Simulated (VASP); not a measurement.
HfS2, 3 atoms in the cell. The cell holds a slab with vacuum, 3 atoms: a = 3.622 Å, b = 3.622 Å, c = 32.000 Å, α = 90.00°, β = 90.00°, γ = 120.00°. The cell was built by a generator and needn't be a form met in nature.

- Program: VASP 6.6.1
- Task: single point
- Functional: PBE
- Dispersion: D3(BJ)
- Potentials or basis: VASP PAW PBE potentials, release 64 (Hf_pv, S)
- Cutoff: 520 eV
- k mesh: 9 × 9 × 1
- Occupations: gaussian, width 0.02 eV
- Spin: no spin polarisation
- Dipole correction: yes
- Further INCAR settings: ALGO = Fast; EDIFF = 1e-06; NBANDS = 18

Potentials or basis: VASP PAW PBE potentials, release 64 (Hf_pv, S).

The run is started by

```sh
$ cat potpaw_PBE.64/Hf_pv/POTCAR potpaw_PBE.64/S/POTCAR > POTCAR
$ mpirun -np 1 vasp_std > vasp.out
```

Hardware: 1 thread of Intel(R) Xeon(R) Platinum 8488C (Sapphire Rapids), on a shared host.

Problem. Estimate the wall time of this run.

Solution. It took 120 s on 1 thread of Intel(R) Xeon(R) Platinum 8488C (Sapphire Rapids), on a shared host, peak memory 0.48 GiB. Counts: scf iterations 24, k points 12.
